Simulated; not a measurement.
**SiP2: single point**

Aim: for SiP2, 2 runs in a chain (single point).

Program: an electronic-structure code. Level of theory: DFT LDA, scalar-relativistic, plane waves, PAW, and further levels as typed in the inputs. These are calculated values, not measurements.

### 1 The structure to begin with

It takes space group Pa-3 (No. 205, cubic). Conventional cell: a = 5.704 Å, b = 5.704 Å, c = 5.704 Å, α = 90.00°, β = 90.00°, γ = 90.00°. Si (site symmetry -3) has 6 P at 2.40 Å as nearest neighbours. Around P (site symmetry 3) lie 1 P at 2.16 Å and 3 Si at 2.40 Å.

As a file:

```cif
data_structure
_symmetry_space_group_name_H-M 'Pa-3'
_symmetry_Int_Tables_number 205
_cell_length_a 5.7040
_cell_length_b 5.7040
_cell_length_c 5.7040
_cell_angle_alpha 90.000
_cell_angle_beta 90.000
_cell_angle_gamma 90.000
_cell_volume 185.58
loop_
_atom_site_label
_atom_site_type_symbol
_atom_site_symmetry_multiplicity
_atom_site_Wyckoff_symbol
_atom_site_fract_x
_atom_site_fract_y
_atom_site_fract_z
_atom_site_occupancy
Si1 Si 4 a 0.00000 0.00000 0.00000 1
P1 P 8 c 0.39047 0.39047 0.39047 1
```

### 2 Single point: SiP2, no spin

input.yaml

```yaml
crystal:
  lattice:
    - [5.704, 0.0, 0.0]
    - [0.0, 5.704, 0.0]
    - [0.0, 0.0, 5.704]
  atoms:
    - { symbol: Si, position: [0.0, 0.0, 0.0] }
    - { symbol: Si, position: [0.5, 0.0, 0.5] }
    - { symbol: Si, position: [0.5, 0.5, 0.0] }
    - { symbol: Si, position: [0.0, 0.5, 0.5] }
    - { symbol: P, position: [0.39047, 0.39047, 0.39047] }
    - { symbol: P, position: [0.10953, 0.60953, 0.89047] }
    - { symbol: P, position: [0.89047, 0.10953, 0.60953] }
    - { symbol: P, position: [0.60953, 0.89047, 0.10953] }
    - { symbol: P, position: [0.60953, 0.60953, 0.60953] }
    - { symbol: P, position: [0.89047, 0.39047, 0.10953] }
    - { symbol: P, position: [0.10953, 0.89047, 0.39047] }
    - { symbol: P, position: [0.39047, 0.10953, 0.89047] }
scf:
  occupations: { method: gaussian, width: 0.1 }
output:
  eigenstates: { nscf_kmesh: { grid: [12, 12, 12] } }
hamiltonian:
  xc: lda
kpoints:
  mp_grid: { grid: [4, 4, 4] }
```

Started as:

```sh
dft run input.yaml --threads 2 --pin off --max-ram 5120MiB --backend cpu --events-out ev --progress --plain --runs-dir out
```

The program printed, cut to the lines that bear on the results:

```text
Warning: RAYON_NUM_THREADS=2 ignored (pool sized by the plan → 2); use --threads N
[...]
Pseudopotentials: kind: paw
Pseudopotential: Si, paw, valence charge 4, recommended cutoff 420 eV (normal), Si.paw
Pseudopotential: P, paw, valence charge 5, recommended cutoff 420 eV (normal), P.paw
Functional definition: SPW92
[...]
Crystal: 12 atoms, lattice volume = 185.583 Å³
Basis set: ecut = 420 eV, 3695 PW (Γ)
Bands: 40, of which v1, the nominal top of the filled ones, is band 28 counted from 1 (27 counted from 0)
Symmetry: 24 space group operations
Space group: Pa-3 (ITA 205), of the structure as read, at distance tolerance 5.7e-5 Å
k-points: 11 of 64
[...]
SCF iter   1: F=—  HF=-8244.901390 eV  |F-HF|=—  |Δ(HF+E_count)|=         —  Δρ=5.12e-3  dr2=3.16e-2  ethr=1.77e-3  ⟨swp⟩=9.3  Hψ=2519  notcnv=0  defer=6
[...]
SCF iter   6: F=-8244.893892 eV  HF=-8244.893892 eV  |F-HF|=1.07e-9  |Δ(HF+E_count)|=   1.03e-8  Δρ=1.26e-6  dr2=2.76e-9  ethr=1.79e-10  ⟨swp⟩=15.5  Hψ=1912  notcnv=0
[...]
NSCF: frozen V_eff on 119 k-points
SCF converged after 6 iterations
Free energy (F): -8244.893892 eV
[...]
E sigma→0 (E₀):  -8244.888500 eV
Entropy (-TS):   -0.010783 eV (-0.899 meV/atom)
Fermi energy:    9.921661 eV
[...]
--- Band table (eV; the first three rows and the last of 11) ---
[...]
```

Run time: 24 s. Hardware: 2 threads of Intel Xeon Platinum 8375C at 2.90GHz (Ice Lake), shared host; peak memory 0.71 GiB.

### 3 Single point: PBE

Changes to input.yaml since step 2:

```diff
@@ -23,3 +23,3 @@
 hamiltonian:
-  xc: lda
+  xc: pbe
 kpoints:
```

Started as:

```sh
dft run input.yaml --threads 2 --pin off --max-ram 5120MiB --backend cpu --events-out ev --progress --plain --runs-dir out
```

The program printed, cut to the lines that bear on the results:

```text
Warning: RAYON_NUM_THREADS=2 ignored (pool sized by the plan → 2); use --threads N
[...]
Pseudopotentials: kind: paw
Pseudopotential: Si, paw, valence charge 4, recommended cutoff 420 eV (normal), Si.paw
Pseudopotential: P, paw, valence charge 5, recommended cutoff 420 eV (normal), P.paw
Functional definition: PBE
[...]
Crystal: 12 atoms, lattice volume = 185.583 Å³
Basis set: ecut = 420 eV, 3695 PW (Γ)
Bands: 40, of which v1, the nominal top of the filled ones, is band 28 counted from 1 (27 counted from 0)
Symmetry: 24 space group operations
Space group: Pa-3 (ITA 205), of the structure as read, at distance tolerance 5.7e-5 Å
k-points: 11 of 64
[...]
SCF iter   1: F=—  HF=-8590.343752 eV  |F-HF|=—  |Δ(HF+E_count)|=         —  Δρ=2.41e-3  dr2=1.00e-2  ethr=1.77e-3  ⟨swp⟩=8.9  Hψ=2513  notcnv=0  defer=8
[...]
SCF iter   6: F=-8590.342579 eV  HF=-8590.342579 eV  |F-HF|=4.56e-9  |Δ(HF+E_count)|=   7.43e-8  Δρ=1.72e-6  dr2=4.29e-9  ethr=1.79e-10  ⟨swp⟩=12.3  Hψ=1903  notcnv=0
[...]
NSCF: frozen V_eff on 119 k-points
SCF converged after 6 iterations
Free energy (F): -8590.342579 eV
[...]
E sigma→0 (E₀):  -8590.337427 eV
Entropy (-TS):   -0.010304 eV (-0.859 meV/atom)
Fermi energy:    10.108719 eV
[...]
--- Band table (eV; the first three rows and the last of 11) ---
[...]
```

Wall time 24 s (2 threads of Intel Xeon Platinum 8375C at 2.90GHz (Ice Lake), shared host); peak memory 0.7 GiB.

### 4 Summary of results

| step | level | volume (Å³/atom) | pressure (GPa) | energy (eV) | gap on the mesh (eV) | time |
| --- | --- | --- | --- | --- | --- | --- |
| 2 | LDA | 15.47 | n/a | -8244.889 | 0.00 | 24 s |
| 3 | PBE | 15.47 | n/a | -8590.337 | 0.00 | 24 s |

Totals of different systems or levels have different zeros; only balanced differences at one level mean anything.

**Reading.** The rows set the runs side by side; convergence of the settings was not tested in this session.
